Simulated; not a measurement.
**ZnO (zincblende) under strain**

ZnO (zincblende), relaxed with r2SCAN. The symmetry is F-43m (No. 216, cubic); conventional cell a = 4.553 Å, 11.80 Å³ an atom. Around Zn lie 4 O at 1.97 Å; around O lie 4 Zn at 1.97 Å.

The axes x, y and z are those of this cell:
```
Zn O
1.0
     0.00000    2.27639    2.27639
     2.27639    0.00000    2.27639
     2.27639    2.27639    0.00000
Zn O
1 1
Direct
  0.00000 0.00000 0.00000
  0.25000 0.25000 0.25000
```

Unstrained: With PBE the gap is 0.698 eV and direct, at Γ. r2SCAN gives a direct gap of 1.129 eV at Γ. The HSE06 gap is direct at Γ: 2.406 eV. Meshes: PBE 10×10×10, r2SCAN 10×10×10, HSE06 6×6×6. Strains are changes of length per length, and xy shears are angles. After each strain the atoms were relaxed again with r2SCAN within the symmetry that the strain leaves, so tilts or polar shifts that break it weren't tested; points keep the names that they have in the unstrained zone. Spin-unpolarised throughout. Whether this structure exists isn't addressed.

Changes of the least gap in eV (an overlap counts as a negative gap):

| strain | volume change (%) | space group | PBE | r2SCAN | HSE06 | energy rise, r2SCAN (meV/atom) |
| --- | --- | --- | --- | --- | --- | --- |
| uniaxial +2.06 % along [111] | +2.1 | R3m | -0.045 | -0.046 | -0.063 | 3.7 |
| isotropic -3.97 % on every length | -11.4 | F-43m | +0.159 | +0.167 | +0.249 | 89.9 |
| xy shear, engineering strain (angle) +3.29 % | 0.0 | Imm2 | -0.036 | -0.034 | -0.039 | 2.7 |

Uniaxial +2.06 % along [111], other directions held. HSE06: the gap goes from 2.406 to 2.343 eV (-0.063 eV); with r2SCAN the top three valence levels at Γ, degenerate before, become 2+1 from the top over 42 meV. Stress change with r2SCAN, compression positive: xx -2.97, yy -2.97, zz -2.97, xy -0.96, xz -0.96, yz -0.96 GPa.

Isotropic -3.97 % on every length. HSE06: the gap goes from 2.406 to 2.655 eV (+0.249 eV). Stress change with r2SCAN, compression positive: xx +23.83, yy +23.83, zz +23.83 GPa. For HSE06, dE_g/d ln V = -2.0 eV over this step.

Xy shear, engineering strain (angle) +3.29 %. HSE06: the gap goes from 2.406 to 2.367 eV (-0.039 eV); with r2SCAN the top three valence levels at Γ, degenerate before, become 1+1+1 from the top over 57 meV. Stress change with r2SCAN, compression positive: xx -0.05, yy -0.05, zz -0.09, xy -2.21 GPa.

The meshes of the hybrids are coarse, so their gaps aren't converged to the digits shown.

The splittings at Γ are without spin-orbit coupling, which regroups them where it is of like size or larger.

Wall time of the runs with 2 atoms in the input: PBE single point (4 runs), 0.55 to 1.5 s each; r2SCAN single point (4 runs), 1.1 to 3.2 s each; HSE06 single point (4 runs), 10 to 26 s each. They ran on 2 to 4 threads of Arm Neoverse V1 (where recorded). Launch command of the longest: `dft run input.yaml --threads 2 --pin off --max-ram 2211MiB --backend cpu --events-out ev --progress --plain --runs-dir out`. This isn't a like-for-like benchmark. Some hosts were shared, and the program was a development build.
